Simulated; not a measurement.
**Relaxing cobalt (fcc)**

Theory: DFT, BLYP, plane waves (420 eV) with PAW, scalar-relativistic. (PAW data from PBE, frozen cores regenerated.)

k-point mesh 12×12×9, Fermi-Dirac smearing 0.05 eV, starting moments 1.70, -1.70 μB. Cell and atoms relax.

Starting structure:

```
CELL_PARAMETERS angstrom
2.50189 0.00000 0.00000
0.00000 2.50189 0.00000
0.00000 0.00000 3.53820
ATOMIC_POSITIONS crystal
Co 0.00000 0.00000 0.00000
Co 0.50000 0.50000 0.50000
```

What cell does the relaxation end in?

Fm-3m with a = 3.505 Å; 10.76 Å³ per atom against 11.07 at the start (-2.8 %).

How much energy does the relaxation gain?

5.9 meV per atom.

Which magnetic state does it end in?

non-magnetic.

Run time: the BLYP relaxation behind this (2 atoms in its input) needed 28 s of wall time on 2 threads (processor not recorded). The program was a development build.
